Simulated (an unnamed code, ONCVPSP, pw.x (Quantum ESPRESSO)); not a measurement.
From atom to crystal: ONCV potential for Al (Z = 13)

ONCVPSP 4.0.1.1 (patched build) input, shortened (lines: element, Z, core and valence counts, functional; n l f; lmax; l rc ep ncon nbas qcut; lloc lpopt rc5 dvloc0; l nproj debl; icmod fcfact rcfact), LDA (Perdew-Wang 92), scalar-relativistic:

```
  Al 13.00    3    2  -001012      upf
    1    0    2.00
    2    0    2.00
    2    1    6.00
    3    0    2.00
    3    1    1.00
    2
    0    2.00    0.00    5    9    2.50
    1    2.55    0.00    4    7    2.80
    2    2.00    0.04    4    7    4.20
    0    5    2.00    0.00
    0    0    2.10
    1    2    1.70
    2    3    0.60
    1    0.50    0.00
```

Atomic tests: cutoffs needed: 20 Ha and 49 Ha (the cutoffs (Ha) at which the residual kinetic energy of the hardest occupied pseudo-wave falls to 1 and 0.1 mHa per electron); ghost test: no bound ghost flagged; GHOST(+) flagged for d at 20.2 eV; largest excitation error: +11 meV (all-electron minus pseudo) for 3s1 3p0, out of 4 test configurations.

Crystal test: bcc Al in pw.x 7.5, no spin, 14³ k-points, Fermi–Dirac smearing 0.01 Ry, cutoffs 115/460 Ry. The reference is all-electron LAPW (unnamed code) with the same functional, mesh and smearing; V0 and B0 come from Birch–Murnaghan fits to the pressures at five volumes. Errors are pseudo minus all-electron; Δ is the rms difference of the E(V) curves that follow from these fits, minima aligned, over ±6 % about the mean V0. Mesh and smearing are coarse, so the numbers serve the comparison and aren't converged zero-temperature values; the lattice is a test structure that the element need not adopt.

All-electron: a0 = 3.191 Å (V0 = 16.24 Å³/atom), B0 = 73.6 GPa.

Problem. How far does the potential miss the all-electron equation of state?

Solution. mean pressure error (GPa): -0.31; a0 (Å): 3.187; a0 error (%): -0.14; B0 error (%): +0.2; Δ (meV/atom): 1.1. The generator flags a localised state at positive energy (d at 20 eV).

| V (Å³/atom) | P all-electron (GPa) | P pseudo (GPa) |
| --- | --- | --- |
| 15.411 | 4.35 | 3.98 |
| 15.816 | 2.08 | 1.75 |
| 16.222 | 0.10 | -0.20 |
| 16.628 | -1.63 | -1.91 |
| 17.033 | -3.14 | -3.40 |

Problem. At the middle volume, how do free energy and pressure move when the wave cutoff is lowered (ecutrho kept at four times it)?

Solution.

| cutoff (Ry) | shift of F (meV/atom) | shift of P (GPa) |
| --- | --- | --- |
| 52 | +22.5 | -0.27 |
| 69 | +18.8 | -0.09 |
| 92 | +6.2 | -0.31 |

Input at the middle volume:

```
&control
  calculation='scf', prefix='x', pseudo_dir='./', outdir='./tmp', tstress=.true., disk_io='none'
/
&system
  ibrav=0, nat=1, ntyp=1, ecutwfc=115, ecutrho=460, nbnd=8,
  occupations='smearing', smearing='fd', degauss=0.01
/
&electrons
  conv_thr=1e-09, mixing_beta=0.4, electron_maxstep=70
/
ATOMIC_SPECIES
Al 1.0 Al.UPF
CELL_PARAMETERS angstrom
  -1.59470909 1.59470909 1.59470909
  1.59470909 -1.59470909 1.59470909
  1.59470909 1.59470909 -1.59470909
ATOMIC_POSITIONS crystal
Al 0.0000 0.0000 0.0000
K_POINTS automatic
14 14 14 0 0 0
```

```bash
pw.x < Al.scf.in > Al.scf.out
```

Lines of the output:

```
Message from routine setup:
     using ibrav=0 with symmetry is DISCOURAGED, use correct ibrav instead
     lattice parameter (alat)  =       5.2196  a.u.
     unit-cell volume          =     109.4715 (a.u.)^3
     number of electrons       =         3.00
     number of Kohn-Sham states=            8
     kinetic-energy cutoff     =     115.0000  Ry
     charge density cutoff     =     460.0000  Ry
     scf convergence threshold =      1.0E-09
     Exchange-correlation= SLA  PW   NOGX NOGC
     number of k points=   104  Fermi-Dirac smearing, width (Ry)=  0.0100
     iteration #  1     ecut=   115.00 Ry     beta= 0.40
     total energy              =      -6.16208776 Ry
     estimated scf accuracy    <       0.00539878 Ry
     iteration #  2     ecut=   115.00 Ry     beta= 0.40
     total energy              =      -6.16128035 Ry
     estimated scf accuracy    <       0.00166582 Ry
     iteration #  3     ecut=   115.00 Ry     beta= 0.40
     total energy              =      -6.16136338 Ry
     estimated scf accuracy    <       0.00000130 Ry
     iteration #  4     ecut=   115.00 Ry     beta= 0.40
     total energy              =      -6.16136744 Ry
     estimated scf accuracy    <          7.3E-09 Ry
     iteration #  5     ecut=   115.00 Ry     beta= 0.40
     total energy              =      -6.16136751 Ry
     estimated scf accuracy    <          1.3E-09 Ry
     iteration #  6     ecut=   115.00 Ry     beta= 0.40
     the Fermi energy is     7.8823 ev
!    total energy              =      -6.16136751 Ry
     estimated scf accuracy    <          1.0E-11 Ry
     smearing contrib. (-TS)   =      -0.00171547 Ry
     The total energy is F=E-TS. E is the sum of the following terms:
     one-electron contribution =       2.99288031 Ry
     hartree contribution      =       0.00418008 Ry
     xc contribution           =      -3.72243142 Ry
     ewald contribution        =      -5.43428101 Ry
     convergence has been achieved in   6 iterations
          total   stress  (Ry/bohr**3)                   (kbar)     P=       -2.01
     Message from routine punch:
     Nothing written, as per user request (disk_io='none')
```

The run at the middle volume (104 k-points, 6 iterations) took about 17 s on one core of a shared host (Neoverse-V2, 32 threads, 247 GiB, load 20).
